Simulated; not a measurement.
Free-standing sheet of Ti2C (a trial structure of the M2X type), relaxed with PBE+D3(BJ):

```
CELL_PARAMETERS angstrom
3.00645 0.00000 0.00000
-1.50323 2.60366 0.00000
0.00000 0.00000 30.00000
ATOMIC_POSITIONS crystal
Ti 0.33333 0.66667 0.53859
Ti 0.66667 0.33333 0.46141
C 0.00000 0.00000 0.50000
```

These are results of an electronic-structure code, DFT PBE+D3(BJ), scalar-relativistic, plane waves, PAW, not measurements. Plane waves to 420 eV, a k mesh through Γ of 18×18×1 on the computed 3-atom cell and Gaussian smearing (0.10 eV); no spin polarisation. The sheet is isolated along c (Coulomb cut-off).

```yaml
Band_gap_on_the_sampled_k_points: none (metal)
Work_function: 4.57 eV
```

Q: What does PBE+D3(BJ) with spin-orbit coupling give at the same atoms (18×18×1 mesh, 420 eV)?

A: Band gap on the sampled k points none (metal or semimetal); work function 4.57 eV.

Q: What does r2SCAN give at the same atoms (18×18×1 mesh, 500 eV)?

A: Band gap on the sampled k points none (metal or semimetal); work function 4.73 eV.

Cost: 3 runs of about 4.1 core-minutes in all, on AMD EPYC 7R43 (Zen 3), Intel Xeon Platinum 8259CL (Skylake/Cascade Lake) (shared hosts).